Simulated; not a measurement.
Input

```yaml
crystal:
  lattice:
    - [0.0, 4.0333802069, 4.0333802069]
    - [4.0333802069, 0.0, 4.0333802069]
    - [4.0333802069, 4.0333802069, 0.0]
  atoms:
    - { symbol: Na, position: [0.125, 0.125, 0.125] }
    - { symbol: Na, position: [0.875, 0.875, 0.875] }
hamiltonian:
  xc: rpbe
  pseudopotentials:
    kind: paw
    paw:
      Na: "pseudopotentials/Na.paw"
basis:
  ecutwfc: 420
  fft_grid_basis: typed
kpoints:
  mp_grid: { grid: [8, 8, 8], shift: [0, 0, 0] }
magnetization:
  spin_polarized: false
scf:
  occupations: { method: fermi_dirac, width: 0.1 }
  lower_state_search: "off"
output:
  stress: true
```

and its output:

```
Engine: dft, aarch64-unknown-linux-gnu
Pseudopotentials: kind: paw
Pseudopotential: Na, paw, valence charge 9, recommended cutoff 420 eV (normal) 
Functional definition: RPBE
  parameter kappa = 0.804
  parameter beta = 0.06672455060314922
  exchange = rpbe_x(kappa = kappa, mu = beta*pi^2/3)
  correlation = pbe_c(beta = beta)
Crystal: 2 atoms, lattice volume = 131.231 Å³
Basis set: ecut = 420 eV, 2637 PW (Γ)
Bands: 13, of which v1, the nominal top of the filled ones, is band 9 counted from 1 (8 counted from 0)
Symmetry: 48 space group operations
Space group: Fd-3m (ITA 227), of the structure as read, at distance tolerance 5.1e-5 Å
k-points: 29 of 512
Non-local potential: Na, projectors of the file, l = 0: 3, l = 1: 2, l = 2: 1
PAW form: soft (Blöchl's): semilocal exchange-correlation on the pseudo side does not see the compensation charge
PAW frozen core: Na, regenerated for the run's functional, and the local potential with it (the file was generated under x = pbe(κ = 0.804, μ = 0.2195149727645171), c = pbe(β = 0.06672455060314922))
PAW one-centre angular grid: Na, 110 points (default); XC on 64 Gauss nodes
Initial density: superposition of atomic densities (neutral atoms: chi_scale 0, normalization atom), corrected by the library's trained network
Initial wavefunctions: pseudopotential atomic-orbital guess
Functional: x = rpbe, c = pbe(β = 0.06672455060314922)
SCF iter   1: F=—  HF=-2977.560054 eV  |F-HF|=—  |Δ(HF+E_count)|=         —  Δρ=1.56e-3  dr2=1.91e-3  ethr=1.77e-3  ⟨swp⟩=4.2  Hψ=1808  notcnv=0
SCF iter   2: F=—  HF=-2977.558942 eV  |F-HF|=—  |Δ(HF+E_count)|=   1.11e-3  Δρ=4.12e-4  dr2=3.18e-4  ethr=1.06e-5  ⟨swp⟩=2.0  Hψ=874  notcnv=0
SCF iter   3: F=—  HF=-2977.559355 eV  |F-HF|=—  |Δ(HF+E_count)|=   4.12e-4  Δρ=1.95e-4  dr2=1.24e-4  ethr=1.77e-6  ⟨swp⟩=2.9  Hψ=590  notcnv=0
SCF iter   4: F=—  HF=-2977.559478 eV  |F-HF|=—  |Δ(HF+E_count)|=   1.23e-4  Δρ=6.91e-5  dr2=2.12e-5  ethr=6.92e-7  ⟨swp⟩=2.0  Hψ=424  notcnv=0
SCF iter   5: F=—  HF=-2977.559481 eV  |F-HF|=—  |Δ(HF+E_count)|=   3.94e-6  Δρ=2.46e-5  dr2=1.02e-6  ethr=1.18e-7  ⟨swp⟩=2.0  Hψ=414  notcnv=0
SCF iter   6: F=-2977.559485 eV  HF=-2977.559485 eV  |F-HF|=2.11e-7  |Δ(HF+E_count)|=   3.10e-6  Δρ=5.34e-6  dr2=7.08e-8  ethr=5.56e-10  ⟨swp⟩=2.9  Hψ=1443  notcnv=0
SCF 1 converged in 6 iterations: F = -2977.559485 eV  dr2 = 7.08e-8
SCF converged after 6 iterations
Free energy (F): -2977.559485 eV
Harris-Foulkes:  -2977.559485 eV  (|F-HF|=2.11e-7)
Internal energy: -2977.521437 eV  (E = F + TS)
E sigma→0 (E₀):  -2977.540461 eV
Entropy (-TS):   -0.038047 eV (-19.024 meV/atom)
Fermi energy:    -0.069695 eV
--- Per-component energies (eV) ---
  E_band       = -523.099802
  E_kinetic    = 239.388929
  E_local      = -3304.561977  (includes V_loc(G=0)·N_el)
  E_nonlocal   = 229.368521
  E_hartree    = 1244.482003
  E_xc         = -76.402875
  E_vxc        = -97.419325  (∫ρ·V_xc dr)
  E_paw        = -530.869861  (= ΣΔE_a)
  E_vpaw       = -78.833508  (= ΣTr[D̂ρ^β])
  E_aug_tail   = -0.000082  (compensation charges beyond the density's cutoff)
  E_ewald      = -778.876058
  E_core_change = -0.050037  (= ΣΔE_core)
  E_smearing   = -0.038047  (= −TS)
  E_closure    = -0.000000  (closes the sum)
  Σ components = -2977.559485   (vs F -2977.559485, Δ=0.00e0)
--- Stress (GPa, compression-positive) ---
       -0.226092       0.000000      -0.000000
        0.000000      -0.226092      -0.000000
        0.000000       0.000000      -0.226092
  P = ⅓ Tr σ = -0.2261 GPa (-2.261 kbar)
```

Cost: the RPBE equation of state behind this (2 atoms in its input) took 1.2 s of wall time on 2 threads (processor not recorded). The program was a development build.
